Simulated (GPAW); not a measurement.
# ZrAs (P6mm) in GPAW: settings compared

One crystal, ZrAs, is run at these levels: r2SCAN, r2SCAN+U; tasks: single point.

Everything below comes from runs of GPAW 26.7.0. Logs are shortened: lines on timing, memory, paths and dates and some standing lists are left out, and cuts for length are marked. The log counts tension as positive stress, the text compression.

## 1. The structure

It takes space group P6mm (No. 183, hexagonal). Conventional cell: a = 2.949 Å, b = 2.949 Å, c = 5.810 Å, α = 90.00°, β = 90.00°, γ = 120.00°. Zr (site symmetry 6mm) has 1 As at 2.34 Å as nearest neighbours. As (site symmetry 6mm) is surrounded by 1 Zr at 2.34 Å.

The cell was built by a generator and needn't be a form met in nature.

## 2. Single point, r2SCAN

File run.py:

```python
from ase.dft.bandgap import bandgap
from ase.io import read, write
from ase.units import Bohr, GPa
from gpaw import GPAW, PW
from gpaw.elf import elf_from_dft_calculation

atoms = read('ZrAs.xyz')

calc = GPAW(mode=PW(600),
            xc='MGGA_X_R2SCAN+MGGA_C_R2SCAN',
            kpts={'size': (10, 10, 5), 'gamma': True},
            occupations={'name': 'fermi-dirac', 'width': 0.05},
            nbands=19,
            convergence={'density': 1e-05, 'energy': 1e-05},
            maxiter=150,
            txt='gpaw.txt')
atoms.calc = calc
energy = atoms.get_potential_energy()
forces = atoms.get_forces()
stress = atoms.get_stress()
calc.write('gs.gpw')
write('result.traj', atoms)
print(f'Energy: {energy:.6f} eV')
print('Forces (eV/A):')
print(forces.round(4))
print('Stress (GPa):', (stress / GPa).round(3))
print('Fermi level:', round(calc.get_fermi_level(), 4), 'eV')
print(f'Gap: {bandgap(calc)[0]:.4f} eV, direct: {bandgap(calc, direct=True)[0]:.4f} eV')

# fields on the real-space grid
write('density.cube', atoms, data=calc.get_pseudo_density() * Bohr**3)
write('potential.cube', atoms, data=calc.get_electrostatic_potential())
write('elf.cube', atoms, data=elf_from_dft_calculation(calc).data)
```

File ZrAs.xyz:

```xyz
2
Lattice="2.9485508012 0.0000000000 0.0000000000 -1.4742754006 2.5535198982 0.0000000000 0.0000000000 0.0000000000 5.8100822700" Properties=species:S:1:pos:R:3 pbc="T T T"
Zr     0.0000000000      0.0000000000      2.2579658234
As     0.0000000000      0.0000000000      5.7292327093
```

Potentials or basis: GPAW PAW data sets (gpaw-data 1.2.1), pw.

Command:

```sh
> OMP_NUM_THREADS=1 python run.py
```

gpaw.txt:

```text
__  _  _
 | _ |_)|_||  |
 |__||  | ||/\| - 26.7.0

Input parameters:
  mode=PW(ecut=600.0),
  convergence={'density': 1e-05, 'energy': 1e-05},
  kpts=MonkhorstPack(size=(10, 10, 5), gamma=True),
  maxiter=150,
  nbands=19,
  occupations=Occupations(name='fermi-dirac', width=0.05),
  xc=XC(name='MGGA_X_R2SCAN+MGGA_C_R2SCAN')

Diagonalizing LCAO Hamiltonian
Converting LCAO to pw mode

       As

       Zr

Atoms  # Å, Bohr magnetons
|   | symbol |        x |        y |        z |    initial magnetic moments |
|---|--------|----------|----------|----------|-----------------------------|
| 0 |     Zr | 0.000000 | 0.000000 | 2.257966 | ( 0.0000,  0.0000,  0.0000) |
| 1 |     As | 0.000000 | 0.000000 | 5.729233 | ( 0.0000,  0.0000,  0.0000) |

Unit cell  # Å
| periodic |         x |        y |        z |  lengths |     angles |
|----------|-----------|----------|----------|----------|------------|
|      yes |  2.948551 | 0.000000 | 0.000000 | 2.948551 |  90.000000 |
|      yes | -1.474275 | 2.553520 | 0.000000 | 2.948551 |  90.000000 |
|      yes |  0.000000 | 0.000000 | 5.810082 | 5.810082 | 120.000000 |

Number of symmetries: 12
Symmetry operations  # r_c * U_cc + t_c -> r_c
|    | kind |            matrix            |
|----|------|------------------------------|
|  0 |  σ   |  1, 1, 0,  0,-1, 0,  0, 0, 1 |
|  1 |  C6  |  1, 1, 0, -1, 0, 0,  0, 0, 1 |
|  2 |  E   |  1, 0, 0,  0, 1, 0,  0, 0, 1 |
|  3 |  σ   |  1, 0, 0, -1,-1, 0,  0, 0, 1 |
|  4 |  σ   |  0, 1, 0,  1, 0, 0,  0, 0, 1 |
|  5 |  C3  |  0, 1, 0, -1,-1, 0,  0, 0, 1 |
|  6 |  C6  |  0,-1, 0,  1, 1, 0,  0, 0, 1 |
|  7 |  σ   |  0,-1, 0, -1, 0, 0,  0, 0, 1 |
|  8 |  σ   | -1, 0, 0,  1, 1, 0,  0, 0, 1 |
|  9 |  C2  | -1, 0, 0,  0,-1, 0,  0, 0, 1 |
| 10 |  C3  | -1,-1, 0,  1, 0, 0,  0, 0, 1 |
| 11 |  σ   | -1,-1, 0,  0, 1, 0,  0, 0, 1 |

BZ-sampling:
  Number of BZ points: 500
  Number of IBZ points: 42

  Monkhorst-Pack size: [10, 10, 5]
  Monkhorst-Pack shift: [0.05, 0.05, 0.0]

K-points  # in reciprocal-cell coordinates
|     |                                coordinates |     weight |
|-----|--------------------------------------------|------------|
|   0 | (  0.00000000,   0.00000000,   0.00000000) | 0.00200000 |
|   1 | (  0.00000000,   0.00000000,   0.20000000) | 0.00400000 |
|   2 | (  0.00000000,   0.00000000,   0.40000000) | 0.00400000 |
|   3 | (  0.10000000,   0.00000000,   0.00000000) | 0.01200000 |
|   4 | (  0.10000000,   0.00000000,   0.20000000) | 0.02400000 |
|   5 | (  0.10000000,   0.00000000,   0.40000000) | 0.02400000 |
|   6 | (  0.20000000,  -0.10000000,   0.00000000) | 0.01200000 |
|   7 | (  0.20000000,  -0.10000000,   0.20000000) | 0.02400000 |
|   8 | (  0.20000000,  -0.10000000,   0.40000000) | 0.02400000 |
|   9 | (  0.20000000,   0.00000000,   0.00000000) | 0.01200000 |
| ... |                                            |            |
|  41 | (  0.50000000,   0.50000000,   0.40000000) | 0.01200000 |

Plane wave coefficients: 1476
Cutoff: 600.0 eV

Spin-components: 1 (collinear spins)
Bands:           19
Projectors:      11
Spin-degeneracy: 2
Datatype:        complex128

Parallelization:
  kpt:    1
  domain: 1
  band:   1

Density:
  Valence electrons: 17.0
  Components: 1
  Grid points: [18 18 35]
  Charge: 0.0  # |e|

Potential:
  Grid points: [18 18 35]

species:
  Zr:
    name:    Zirconium
    Z:       40.0
    valence: 12
    core:    28
    charge:  0.0  # [|e|]
    compensation charges:
      type: gauss
      rc: 0.40  # [Å]
      lmax: 2
    cutoffs:
      filter: 2.39  # [Å]
      core: 1.59  # [Å]
    projectors
    | kind |    occ | energy [eV] | rcut [Å] |
    |------|--------|-------------|----------|
    |   4s |  2.000 |     -54.478 |    1.323 |
    |   5s |  2.000 |      -4.438 |    1.323 |
    |   4p |  6.000 |     -32.467 |    1.334 |
    |   5p |  0.000 |      -1.470 |    1.334 |
    |   4d |  2.000 |      -3.600 |    1.244 |
    |    d |        |      23.611 |    1.244 |

    Using partial waves for Zr as LCAO basis

  As:
    name:    Arsenic
    Z:       33.0
    valence: 5
    core:    28
    charge:  0.0  # [|e|]
    compensation charges:
      type: gauss
      rc: 0.33  # [Å]
      lmax: 2
    cutoffs:
      filter: 1.87  # [Å]
      core: 2.96  # [Å]
    projectors
    | kind |    occ | energy [eV] | rcut [Å] |
    |------|--------|-------------|----------|
    |   4s |  2.000 |     -14.487 |    1.058 |
    |   4p |  3.000 |      -5.196 |    1.058 |
    |    s |        |      12.725 |    1.058 |
    |    p |        |      22.016 |    1.058 |
    |    d |        |       0.000 |    1.058 |

    Using partial waves for As as LCAO basis

Reference energy: -159396.544835  # eV

eigensolver:
  PPCG
  Converge bands: occupied
  niter=2

density mixing:
  MSR1-Mixer
  Pratt-step length: 0.05
  Maximum mixing coefficient: 0.75
  Old densities: 10
  SVD Regularization: 0.005
  Good broyden scale: 1.0
  Trust region scale: 1.0
  Backstep threshold: 4.0
  History deletion threshold: 6.0
  Fourier metric: weight=20.0, sigma=0.015

occupation numbers:
  Fermi-Dirac:
    width: 0.0500  # eV

poisson solver:
  ecut: 4800.0  # eV

xc functional:
  name: MGGA_X_R2SCAN+MGGA_C_R2SCAN with 2 nearest neighbor stencil

convergence criteria:
- Maximum integral of absolute [dens]ity change: 1e-05 electrons / valence electron
- Maximum [total energy] change in last 3 cyles: 1e-05 eV / valence electron
- Maximum integral of absolute [eigenst]ate change: 4e-08 eV^2 / valence electron
maximum number of iterations: 150

SCF iterations
|iter     | |      energy | eigst |  dens |
|---------|-|-------------|-------|-------|
|iter:   1| |  -35.181865 | +0.19 |       |
|iter:   2| |  -30.236990 | -1.22 | -1.03 |
|iter:   3| |  -30.162043 | -2.06 | -1.15 |
|iter:   4| |  -30.134392 | -2.11 | -1.32 |
|iter:   5| |  -30.146106 | -2.42 | -1.70 |
|iter:   6| |  -30.146503 | -3.77 | -2.22 |
|iter:   7| |  -30.147123 | -4.32 | -2.64 |
|iter:   8| |  -30.147169 | -5.89 | -3.46 |
|iter:   9| |  -30.147170c| -6.84 | -3.89 |
|iter:  10| |  -30.147177c| -8.04c| -4.44 |
|iter:  11| |  -30.147179c| -7.95c| -4.92 |
|iter:  12| |  -30.147179c| -8.74c| -5.63c|

Converged in 12 steps
Energy contributions relative to reference atoms: (reference = -159396.544835)

Energy contributions:
  Kinetic:          21.046357
  Coulomb:         -16.968636
  Zero:              0.254988
  External:          0.000000
  Xc:              -34.468931
  Entropy:          -0.021912
  Spinorbit:         0.000000
  ----------------------------
  Free energy:     -30.158135
  Extrapolated:    -30.147179

dipole moment: (-10.277154, -17.800553, 17.406062)  # |e|*Ang

Fermi level: 8.325
Eigenvalues  # (at kpt = [0.000, 0.000, 0.000])
| band index |      eig [eV] | occ [0-2] |
|------------|---------------|-----------|
|          0 |       -41.966 |     2.000 |
|          1 |       -19.661 |     2.000 |
|          2 |       -18.489 |     2.000 |
|          3 |       -18.489 |     2.000 |
|          4 |        -5.781 |     2.000 |
|          5 |         4.092 |     2.000 |
|          6 |         4.528 |     2.000 |
|          7 |         8.891 |     0.000 |
|          8 |         9.737 |     0.000 |
|          9 |         9.739 |     0.000 |
|         10 |        12.064 |     0.000 |
|         11 |        12.064 |     0.000 |
|         12 |        14.990 |     0.000 |
|         13 |        14.990 |     0.000 |
|         14 |        17.735 |     0.000 |
|        ... |               |           |
|         18 |        22.074 |     0.000 |

No gap
No difference between direct/indirect transitions

Forces  # eV/Ang
|       x |       y |        z |
|---------|---------|----------|
| 0.00000 | 0.00000 |  4.79414 |  # Zr   0
| 0.00000 | 0.00000 | -4.79235 |  # As   1

Stress tensor  # eV/Ang^3
|         x |         y |         z |
|-----------|-----------|-----------|
| -0.065632 |  0.000000 |  0.000000 |
| -0.000000 | -0.065632 | -0.000000 |
|  0.000000 | -0.000000 | -0.164658 |

# Writing to gs.gpw (mode='')
```

Run time: 69 s. Hardware: 1 thread of Arm Neoverse V2, shared host; peak memory 0.3 GiB.

Results:

```yaml
Free_energy: -30.1581 eV
Pressure: 15.8 GPa
Largest_force: 4.794 eV/Å
Band_gap_on_the_k_mesh: none (metal or under the smearing width)
```

Forces on the atoms (eV/Å):
```
Zr   0.000  0.000  4.794
As   0.000  0.000 -4.792
```

Caveat: the PAW data sets were made with another functional, which shifts forces and pressure a little.

## 3. Single point, r2SCAN+U

Edit run.py of step 2 so:

```diff
@@ -2,5 +2,4 @@
 from ase.io import read, write
-from ase.units import Bohr, GPa
+from ase.units import GPa
 from gpaw import GPAW, PW
-from gpaw.elf import elf_from_dft_calculation
 
@@ -12,2 +11,3 @@
             occupations={'name': 'fermi-dirac', 'width': 0.05},
+            setups={'Zr': ':d,1.0'},
             nbands=19,
@@ -28,6 +28 @@
 print(f'Gap: {bandgap(calc)[0]:.4f} eV, direct: {bandgap(calc, direct=True)[0]:.4f} eV')
-
-# fields on the real-space grid
-write('density.cube', atoms, data=calc.get_pseudo_density() * Bohr**3)
-write('potential.cube', atoms, data=calc.get_electrostatic_potential())
-write('elf.cube', atoms, data=elf_from_dft_calculation(calc).data)
```

ZrAs.xyz is that of step 2.

Potentials or basis: GPAW PAW data sets (gpaw-data 1.2.1), pw.

Command:

```sh
> OMP_NUM_THREADS=1 python run.py
```

Run time: 65 s. Hardware: 1 thread of Arm Neoverse V2, shared host; peak memory 0.3 GiB.

It converged, with:

```
Free energy            : -29.2294 eV
Pressure               : 17.4 GPa
Largest force          : 4.890 eV/Å
Band gap on the k mesh : none (metal or under the smearing width)
```

Forces in eV/Å, atoms in the order of the input:
```
Zr   0.000  0.000  4.890
As   0.000  0.000 -4.888
```

Stress tensor (GPa, compression positive):
```
12.71  0.00  0.00
 0.00 12.71  0.00
 0.00  0.00 26.80
```

Levels at points of the mesh, in eV from the Fermi level:
| k point | band 5 | band 6 | band 7 | band 8 | band 9 | band 10 | band 11 | band 12 | band 13 | band 14 |
| --- | --- | --- | --- | --- | --- | --- | --- | --- | --- | --- |
| (0.00, 0.00, 0.00) | -14.17 | -4.35 | -3.94 | 0.45 | 1.43 | 1.43 | 3.87 | 3.87 | 6.71 | 6.71 |
| (0.50, 0.50, 0.00) | -10.22 | -6.20 | -2.84 | -1.20 | -0.93 | 1.57 | 3.55 | 4.19 | 4.52 | 7.13 |

Caveat: the PAW data sets were made with another functional, which shifts forces and pressure a little; U without spin polarisation on a metal has little footing; the U is typed as a test and isn't derived for this compound.

## 4. Single point, r2SCAN+U

Edit run.py of step 3 so:

```diff
@@ -11,3 +11,3 @@
             occupations={'name': 'fermi-dirac', 'width': 0.05},
-            setups={'Zr': ':d,1.0'},
+            setups={'Zr': ':d,2.0'},
             nbands=19,
```

ZrAs.xyz is that of step 3.

Potentials or basis: GPAW PAW data sets (gpaw-data 1.2.1), pw.

Command:

```sh
> OMP_NUM_THREADS=1 python run.py
```

gpaw.txt:

```text
__  _  _
 | _ |_)|_||  |
 |__||  | ||/\| - 26.7.0

Input parameters:
  mode=PW(ecut=600.0),
  convergence={'density': 1e-05, 'energy': 1e-05},
  kpts=MonkhorstPack(size=(10, 10, 5), gamma=True),
  maxiter=150,
  nbands=19,
  occupations=Occupations(name='fermi-dirac', width=0.05),
  setups={'Zr': ':d,2.0'},
  xc=XC(name='MGGA_X_R2SCAN+MGGA_C_R2SCAN')

Diagonalizing LCAO Hamiltonian
Converting LCAO to pw mode

       As

       Zr

Atoms  # Å, Bohr magnetons
|   | symbol |        x |        y |        z |    initial magnetic moments |
|---|--------|----------|----------|----------|-----------------------------|
| 0 |     Zr | 0.000000 | 0.000000 | 2.257966 | ( 0.0000,  0.0000,  0.0000) |
| 1 |     As | 0.000000 | 0.000000 | 5.729233 | ( 0.0000,  0.0000,  0.0000) |

Unit cell  # Å
| periodic |         x |        y |        z |  lengths |     angles |
|----------|-----------|----------|----------|----------|------------|
|      yes |  2.948551 | 0.000000 | 0.000000 | 2.948551 |  90.000000 |
|      yes | -1.474275 | 2.553520 | 0.000000 | 2.948551 |  90.000000 |
|      yes |  0.000000 | 0.000000 | 5.810082 | 5.810082 | 120.000000 |

Number of symmetries: 12
Symmetry operations  # r_c * U_cc + t_c -> r_c
|    | kind |            matrix            |
|----|------|------------------------------|
|  0 |  σ   |  1, 1, 0,  0,-1, 0,  0, 0, 1 |
|  1 |  C6  |  1, 1, 0, -1, 0, 0,  0, 0, 1 |
|  2 |  E   |  1, 0, 0,  0, 1, 0,  0, 0, 1 |
|  3 |  σ   |  1, 0, 0, -1,-1, 0,  0, 0, 1 |
|  4 |  σ   |  0, 1, 0,  1, 0, 0,  0, 0, 1 |
|  5 |  C3  |  0, 1, 0, -1,-1, 0,  0, 0, 1 |
[... 144 lines left out ...]
|iter:   1| |  -33.000905 | +0.21 |       |
|iter:   2| |  -28.283097 | -1.26 | -1.07 |
|iter:   3| |  -28.314655 | -1.85 | -1.16 |
|iter:   4| |  -28.301175 | -2.08 | -1.32 |
|iter:   5| |  -28.310852 | -2.41 | -1.62 |
|iter:   6| |  -28.314036 | -3.39 | -2.11 |
|iter:   7| |  -28.314910 | -4.25 | -2.66 |
|iter:   8| |  -28.315104 | -5.01 | -3.09 |
|iter:   9| |  -28.315124 | -6.02 | -3.74 |
|iter:  10| |  -28.315123c| -7.63c| -4.42 |
|iter:  11| |  -28.315122c| -8.09c| -5.00c|

Converged in 11 steps
Energy contributions relative to reference atoms: (reference = -159396.544835)

Energy contributions:
  Kinetic:          21.691984
  Coulomb:         -17.792674
  Zero:              0.272883
  External:          0.000000
  Xc:              -32.480413
  Entropy:          -0.013804
  Spinorbit:         0.000000
  ----------------------------
  Free energy:     -28.322024
  Extrapolated:    -28.315122

dipole moment: (-10.279731, -17.805017, 17.401610)  # |e|*Ang

Fermi level: 8.575
Eigenvalues  # (at kpt = [0.000, 0.000, 0.000])
| band index |      eig [eV] | occ [0-2] |
|------------|---------------|-----------|
|          0 |       -42.282 |     2.000 |
|          1 |       -19.954 |     2.000 |
|          2 |       -18.776 |     2.000 |
|          3 |       -18.776 |     2.000 |
|          4 |        -5.657 |     2.000 |
|          5 |         4.090 |     2.000 |
|          6 |         4.487 |     2.000 |
|          7 |         8.908 |     0.003 |
|          8 |        10.002 |     0.000 |
|          9 |        10.005 |     0.000 |
|         10 |        12.585 |     0.000 |
|         11 |        12.585 |     0.000 |
|         12 |        15.368 |     0.000 |
|         13 |        15.368 |     0.000 |
|         14 |        17.704 |     0.000 |
|        ... |               |           |
|         18 |        22.207 |     0.000 |

No gap
No difference between direct/indirect transitions

Forces  # eV/Ang
|        x |       y |        z |
|----------|---------|----------|
|  0.00000 | 0.00000 |  4.99614 |  # Zr   0
| -0.00000 | 0.00000 | -4.99434 |  # As   1

Stress tensor  # eV/Ang^3
|         x |         y |         z |
|-----------|-----------|-----------|
| -0.092080 |  0.000000 |  0.000000 |
|  0.000000 | -0.092080 | -0.000000 |
|  0.000000 | -0.000000 | -0.170915 |

# Writing to gs.gpw (mode='')
```

Run time: 66 s. Hardware: 1 thread of Arm Neoverse V2, shared host; peak memory 0.3 GiB.

Results:

- Free energy: -28.3220 eV
- Pressure: 19.0 GPa
- Largest force: 4.996 eV/Å
- Band gap on the k mesh: none (metal or under the smearing width)

Forces on the atoms (eV/Å):
```
Zr   0.000  0.000  4.996
As   0.000  0.000 -4.994
```

Caveat: the PAW data sets were made with another functional, which shifts forces and pressure a little; U without spin polarisation on a metal has little footing; the U is typed as a test and isn't derived for this compound.

## 5. Single point, r2SCAN+U

Edit run.py of step 4 so:

```diff
@@ -11,3 +11,3 @@
             occupations={'name': 'fermi-dirac', 'width': 0.05},
-            setups={'Zr': ':d,2.0'},
+            setups={'Zr': ':d,3.0'},
             nbands=19,
```

ZrAs.xyz is that of step 4.

Command:

```sh
> OMP_NUM_THREADS=1 python run.py
```

Wall time 72 s (1 thread of Arm Neoverse V2, shared host); peak memory 0.3 GiB.

It converged, with:

```yaml
Free_energy: -27.4357 eV
Pressure: 20.5 GPa
Largest_force: 5.101 eV/Å
Band_gap_on_the_k_mesh: none (metal or under the smearing width)
```

Forces on the atoms (eV/Å):
```
Zr   0.000  0.000  5.101
As   0.000  0.000 -5.099
```

Stress tensor (GPa, compression positive):
```
16.72  0.00  0.00
 0.00 16.72  0.00
 0.00  0.00 28.07
```

Levels at points of the mesh, in eV from the Fermi level:
```tsv
k point	band 6	band 7	band 8	band 9	band 10	band 11
(0.00, 0.00, 0.00)	-4.63	-4.23	0.21	1.43	1.43	4.14
(0.50, 0.50, 0.00)	-6.29	-2.98	-1.09	-1.08	1.61	3.32
```

Caveat: the PAW data sets were made with another functional, which shifts forces and pressure a little; U without spin polarisation on a metal has little footing; the U is typed as a test and isn't derived for this compound.

## 6. Summary

```csv
level,U,gap on the mesh (eV),pressure (GPa),largest force (eV/Å)
r2SCAN,-,none,15.8,4.79
r2SCAN+U,Zr d U = 1 eV,none,17.4,4.89
r2SCAN+U,Zr d U = 2 eV,none,19.0,5.00
r2SCAN+U,Zr d U = 3 eV,none,20.5,5.10
```

Alike in all rows: task single point; potentials or basis GPAW PAW data sets (gpaw-data 1.2.1), pw; no spin polarisation; cell as given; k mesh 10 × 10 × 5; cutoff (eV) 600; smearing fermi-dirac 0.05 eV.

Every run on the cell as given and a fine mesh finds a metal. The pressure there spans 15.8 GPa (r2SCAN) to 20.5 GPa (r2SCAN+U); a positive pressure means that this level wants a larger cell, a negative one a smaller.

Caveats: the PAW data sets were made with another functional, which shifts forces and pressure a little; U without spin polarisation on a metal has little footing (some runs); the U is typed as a test and isn't derived for this compound (some runs).

Absolute energies hang on the potentials; compare differences alone.
